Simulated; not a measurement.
# Rb2Ag4Se4S: reading a single point

```
Rb Ag Se S
1.0
     6.95144    4.14422    0.28979
    -2.38153    4.25575   -0.02056
     4.92101    0.05225    8.20447
Rb Ag Se S
2 4 4 1
Direct
  0.01313 0.99430 0.01191
  0.50235 0.46986 0.99094
  0.34591 0.32460 0.63223
  0.83612 0.80881 0.62533
  0.13429 0.19541 0.38202
  0.65832 0.69270 0.37035
  0.04600 0.62224 0.26904
  0.55582 0.11793 0.26542
  0.46655 0.89459 0.75300
  0.92715 0.34904 0.76852
  0.22213 0.74451 0.50961
```

Single point with PBE, no spin polarisation. Cutoff 420 eV, PAW datasets, 3×4×3 (shifted by 0, 0, 0.5 steps) k mesh, fermi-dirac filling (width 0.1 eV).

(1) Is it stable against the elements?

(2) Which atom feels the largest force, and which way?

(3) What do density and ELF say about some of the short contacts?

(4) Is there a gap?

Origin: a cell with a point defect, so it need not be a known compound. Caveats: many states at the Fermi level without spin polarisation, so a magnetic state may lie lower; the k mesh is coarse if the cell is a metal.

## Answers

(1) -0.13 eV an atom against the elements' usual phases (free molecules for gases, crystals otherwise, with no correction for O₂ or N₂), so it is bound against them; other compounds may still compete. Relaxing would lower it.

(2) The largest is on Se10: 1.38 eV/Å, components (0.66, 0.34, -1.17). It makes 84° with the line to a nearest neighbour, Ag4 at 2.94 Å.

(3) Ag–Se at 2.61 Å: least valence density 0.40 e/Å³ and ELF 0.37 there. Ag–S at 2.75 Å: least valence density 0.27 e/Å³ and ELF 0.27 there. Rb–Se at 3.00 Å: least valence density 0.17 e/Å³ and ELF 0.13 there. These are pseudo-fields; inside the PAW spheres they differ from the all-electron ones.

(4) It is a metal, with about 9.2 states/eV a cell as the mean within 0.25 eV of the Fermi level, mostly Se p (57 %), S p (27 %) and Ag d (12 %).

Time and hardware: the run behind this (11 atoms in its input) needed 72 s on 2 threads (processor not recorded). The program was a development build.
